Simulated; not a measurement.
## Two states of NiPbF$_{6}$

```
CELL_PARAMETERS angstrom
2.67705 4.32197 0.09348
-2.59906 4.27695 0.02927
0.03152 -2.80282 4.77928
ATOMIC_POSITIONS crystal
Pb 0.47596 0.49471 0.49090
Ni 0.01334 0.98155 0.97841
F 0.25700 0.59788 0.73989
F 0.92686 0.18797 0.76399
F 0.62543 0.89223 0.77284
F 0.77648 0.40136 0.25153
F 0.07965 0.77257 0.23998
F 0.37559 0.08096 0.24671
```

Single point with r2SCAN, with U_eff = 4.42 eV on Ni d, V = 0.73 eV between Ni d and F p within 2.039 Å (all-electron-ortho-atomic projectors). Cutoff 500 eV, PAW datasets, 4×4×4 (shifted by 0, 0, 0.5 steps) k mesh, gaussian filling (width 0.0283 eV).

State A: Ni2 up (collinear spin). State B: no moments (no spin polarisation).

Problem. Which state is lower, and how do they differ?

Solution. State A is lower by 240.8 meV an atom at zero smearing.

```
state  free energy (meV/atom)  largest moment in a small sphere (μB)  net moment (μB/cell)  gap on mesh (eV)  pressure (GPa)  largest force (eV/Å)
    A                     0.0                                   1.63                  2.00              1.35             3.4                  5.57
    B                   240.8                                   0.00                  0.00              0.39             2.0                  5.49
```

Origin: a strained cell with displaced atoms, so it need not be a known compound. Caveats: an odd or shifted mesh can miss the band edges, so this level's true gap may be smaller; no spin-orbit coupling, which can shift this gap by tenths of an eV; atoms or cell far from equilibrium; gaps of Fe, Co and Ni magnets come out low on these datasets.

Of two timed runs behind this (inputs of 8 atoms), the shorter took 1.9 min of wall time and the longer 2.8 min, on one thread (processor not recorded). The program was a development build.
